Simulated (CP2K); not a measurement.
The system is TiSe.

```xyz
2
Lattice="3.4034 0.0000 0.0000 0.0000 3.4034 0.0000 0.0000 0.0000 3.4034" Properties=species:S:1:pos:R:3 pbc="T T T"
Ti    0.0000    0.0000    0.0000
Se    1.7017    1.7017    1.7017
```

The cell comes from a database or a generator and needn't be the stable form of this composition.

Base run:

| Item | Value |
| --- | --- |
| Program | CP2K 2026.2 |
| Functional | LDA |
| Potentials or basis | POTENTIAL_UZH Ti GTH-PBE-q12, Se GTH-PBE-q6; TZVP-MOLOPT-PBE-GTH basis |
| Density cutoff | 9184 eV |
| k mesh | 8 × 8 × 8 |
| Occupations | fermi-dirac, width 0.05 eV |
| Spin | no spin polarisation |

Its results: band gap on the k mesh none (metal or under the smearing width); pressure -19.1 GPa.

Task: The run is repeated on the same cell with these changes: functional from LDA to BEEF-vdW. What comes out?

Result: Band gap on the k mesh none (metal or under the smearing width); pressure -12.4 GPa.

Caveats: the potentials were made for another functional, which shifts forces and pressure; the basis of atomic orbitals isn't converged, which shifts pressures, moduli and gaps.

Not every run made on this cell is shown here.

Wall-clock times with 2 atoms in the input: LDA band structure, 33 s; BEEF-vdW single point, 37 s. They ran on one thread of Arm Neoverse V2. Launch command of the longer: `OMP_NUM_THREADS=1 cp2k.psmp -i tise_scf.inp -o tise_scf.out`. The times give a sense of scale, and aren't a controlled comparison. The hosts were shared with other jobs, which can slow a run.
